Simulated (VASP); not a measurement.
# C, relaxation of the atoms: which settings are enough?

C, P1 (no. 1), 8 atoms in the cell. PBE with D3(BJ), relaxation of the atoms; PAW potentials C (PBE set). VASP 6.6.1.

Wanted: energy within 1 meV/atom; two shortest distances of each atom within 0.01 Å.

POSCAR:
```
C
1.0
    2.4610000000      0.0000000000      0.0000000000
   -1.2305000000      2.1312885200      0.0000000000
    0.0000000000      0.0000000000     13.4160000000
C
8
Direct
    0.0249090000      0.0135020000      0.1254620000
   -0.0201450000      0.0162240000      0.6260600000
   -0.0038450000      0.0056840000      0.3756380000
    0.0105690000     -0.0122830000      0.8765780000
    0.3117790000      0.6481640000      0.1212650000
    0.3526640000      0.6547510000      0.6222450000
    0.6423010000      0.3117660000      0.3737970000
    0.6817670000      0.3621930000      0.8789540000
```

The series start from Force threshold EDIFFG (eV/Å): -0.02; Electronic threshold EDIFF (eV): 1e-6; Relaxation method: conjugate gradient, POTIM 0.5; Mixing and least electronic steps: default. Each series keeps the choices made before it, and each single choice may use up half of a tolerance.

## Force threshold EDIFFG (eV/Å)

| Force threshold EDIFFG (eV/Å) | Energy less reference (meV/atom) | Two shortest distances of each atom, largest deviation (Å) |
|---|---|---|
| -0.1 | 0.1 | 0.000 |
| -0.05 | 0.1 | 0.000 |
| -0.03 | 0.1 | 0.000 |
| -0.02 | 0.0 | 0.000 |
| -0.01 | 0.0 | 0.000 |
| -0.005 | 0.0 | 0.000 |
| -0.002 (reference) | 0.0 | 0.000 |

Chosen: -0.1, the loosest value from which every tighter one stays within half of the tolerance.

The chosen run and the next tighter one took the same steps, so the threshold itself isn't tested here.

## Electronic threshold EDIFF (eV)

| Electronic threshold EDIFF (eV) | Energy less reference (meV/atom) | Two shortest distances of each atom, largest deviation (Å) | SCF iterations |
|---|---|---|---|
| 0.001 | 0.0 | 0.000 | 45 |
| 0.0001 | 0.0 | 0.000 | 61 |
| 1e-5 | 0.0 | 0.000 | 71 |
| 1e-6 | 0.0 | 0.000 | 82 |
| 1e-7 (reference) | 0.0 | 0.000 | 96 |

Chosen: 0.001.

## Relaxation method

| Relaxation method | Energy less reference (meV/atom) | Two shortest distances of each atom, largest deviation (Å) | SCF iterations |
|---|---|---|---|
| conjugate gradient, POTIM 0.5 | 0.0 | 0.000 | 45 |
| conjugate gradient, POTIM 0.2 | 0.0 | 0.000 | 34 |
| conjugate gradient, POTIM 1.0 | 0.0 | 0.000 | 60 |
| quasi-Newton, POTIM 0.5 | crashed | crashed | 85 |
| quasi-Newton, POTIM 0.3, 10 steps kept | 0.0 | 0.000 | 34 |
| quasi-Newton, POTIM 0.5, at least 5 electronic steps | crashed | crashed | 85 |
| damped dynamics, POTIM 0.2, SMASS 0.4 | crashed | crashed | 50 |
| damped dynamics, POTIM 0.4, SMASS 0.8 | crashed | crashed | 30 |
| velocity quench, POTIM 0.1 | 0.1 | 0.001 | 25 |

Chosen: velocity quench, POTIM 0.1; it ran faster than the first row here, though the host's load varied.

## Mixing and least electronic steps

| Mixing and least electronic steps | Energy less reference (meV/atom) | Two shortest distances of each atom, largest deviation (Å) | SCF iterations | Time (s) |
|---|---|---|---|---|
| default | 0.0 | 0.000 | 25 | 19 |
| MAXMIX 40 | 0.0 | 0.000 | 25 | 19 |
| NELMIN 4 | -0.1 | 0.001 | 36 | 26 |
| NELMIN 4, MAXMIX 40 | -0.1 | 0.001 | 36 | 24 |
| ALGO Fast | -0.1 | 0.001 | 32 | 22 |

Chosen: default; no other choice that stays within half of the tolerance saves 30 % of the time.

## All choices together

| Input | Energy less reference (meV/atom) | Two shortest distances of each atom, largest deviation (Å) | Time (s) |
|---|---|---|---|
| program defaults (naive) | 0.1 | 0.000 | 48 |
| chosen settings | 0.2 | 0.001 | 19 |
| reference settings throughout | 0.0 | 0.000 | 219 |

The tolerance is met.

## The input

INCAR:
```
SYSTEM = C
PREC     = Normal         ! precision mode
ENCUT    = 500            ! plane-wave cutoff, eV
EDIFF    = 0.001          ! SCF threshold, eV
ISMEAR   = 1              ! smearing method
SIGMA    = 0.1            ! smearing width, eV
LREAL    = .FALSE.        ! projectors in reciprocal space
LASPH    = .TRUE.         ! aspherical terms in the spheres
NELM     = 100            ! most SCF steps
ALGO     = Normal         ! electronic algorithm
LWAVE    = .FALSE.        ! write WAVECAR
LCHARG   = .FALSE.        ! write CHGCAR
GGA      = PE             ! functional
IVDW     = 12             ! dispersion correction
IBRION   = 3              ! ionic algorithm
NSW      = 150            ! ionic steps
ISIF     = 2              ! what is computed and relaxed
EDIFFG   = -0.1           ! ionic threshold
POTIM    = 0.1            ! step
KPAR     = 8             
```

KPOINTS:
```
k-points
0
Gamma
  10 10 2
```

Commands:
```
cat potpaw_PBE.64/C/POTCAR > POTCAR
mpirun -np 8 vasp_std > vasp.out
```

The naive input happens to agree within the tolerance here, in 48 s.

Limits: the start was distorted on purpose (atoms moved at random), so the space group given is the start's and not the crystal's.

The chosen input took VASP 6.6.1 19 s on 8 cores (Intel Xeon Platinum 8488C (Sapphire Rapids)), a shared host.

## An input that fails: ionic step far too long

VASP's message: internal error in: us.F  at line: 1398 internal ERROR SETYLM_AUG: -10 6 130 18 -11 5 5 If you are not a developer, you should not encounter this problem. Please submit a bug report.

Changes against the starting input:
```
- NELM = 100
- IBRION = 2
- NSW = 150
- POTIM = 0.5
+ NELM = 60
+ IBRION = 3
+ NSW = 30
+ POTIM = 5.0
+ SMASS = 0.4
```
